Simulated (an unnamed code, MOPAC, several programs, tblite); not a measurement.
Energy against volume for an ordered 4-atom cell of ZnSnP2 on the zincblende lattice (P-4m2), at fixed shape and fractional coordinates, computed by several methods (PBE and r2SCAN, where shown, with plane waves in the unnamed code); the cell shown is that of r2SCAN. With free coordinates or axes held, a curve is too stiff, and on another method's shape its minimum isn't the method's own volume. The symmetry is P-4m2 (No. 115, tetragonal); a = 4.005 Å, c = 5.630 Å in the conventional setting, 22.58 Å³ an atom. Zn is surrounded by 4 P at 2.38 Å; P is surrounded by 2 Zn at 2.38 Å and 2 Sn at 2.52 Å; Sn is surrounded by 4 P at 2.52 Å. Spin-unpolarised throughout. Whether this structure exists isn't addressed. Energies count from each curve's lowest point; fits are third-order Birch-Murnaghan.

```xyz
4
Lattice="4.0052 0.0000 0.0000 0.0000 4.0052 0.0000 0.0000 0.0000 5.6300" Properties=species:S:1:pos:R:3 pbc="T T T"
Zn    0.0000    0.0000    0.0000
P     0.0000    2.0026    1.2776
Sn    2.0026    2.0026    2.8150
P     2.0026    0.0000    4.3524
```

GFN1-xTB (tblite), on the shape of the cell shown, as a cluster of 72 atoms at the zone centre:

| V (Å³/atom) | E (meV/atom) |
| --- | --- |
| 19.869 | 193.89 |
| 21.224 | 85.13 |
| 22.579 | 22.19 |
| 23.933 | 0.00 |
| 25.288 | 8.21 |

This method gives a far smaller gap than DFT, or none.
The points scatter about the fit by more than 0.3 meV an atom, so no fit is quoted.

GFN2-xTB (tblite), on the shape of the cell shown, as a cluster of 72 atoms at the zone centre:
```csv
V (Å³/atom),E (meV/atom)
19.869,73.47
21.224,16.72
22.579,0.00
23.933,4.74
25.288,28.21
```
This method gives a far smaller gap than DFT, or none.
The points scatter about the fit by more than 0.3 meV an atom, so no fit is quoted.

r2SCAN, on the shape of its own relaxed cell:
```
V (Å³/atom)  E (meV/atom)
     21.224         21.47
     21.901          5.04
     22.579          0.00
     23.256          4.60
     23.933         17.36
```
V₀ = 22.58 Å³ an atom and B₀ = 76 GPa.

Q: PBE, on the shape of its own relaxed cell, gives
```tsv
V (Å³/atom)	E (meV/atom)
21.813	19.59
22.510	4.63
23.206	0.00
23.902	4.12
24.598	15.61
```
What equilibrium volume and bulk modulus follow?

A: V₀ = 23.21 Å³ an atom and B₀ = 67 GPa.

PM7 (MOPAC), on the shape of the cell shown, as a cluster of 72 atoms at the zone centre:
```tsv
V (Å³/atom)	E (meV/atom)
19.869	321.96
21.224	109.74
22.579	9.84
23.933	0.00
25.288	55.94
```
The points scatter about the fit by more than 0.3 meV an atom, so no fit is quoted.

No spin-orbit coupling is included; it can move band edges with weight on the heavy atoms by tenths of an eV.

Wall time of the runs, where recorded: PBE single point in the unnamed code (5 runs, 4 atoms), 3 to 3.3 s each on 2 threads; r2SCAN single point in the unnamed code (5 runs, 4 atoms), 6.8 to 7.8 s each on 2 threads. They ran on Arm Neoverse V2. The hosts were shared, so the times are rough. The unnamed code was a development build.
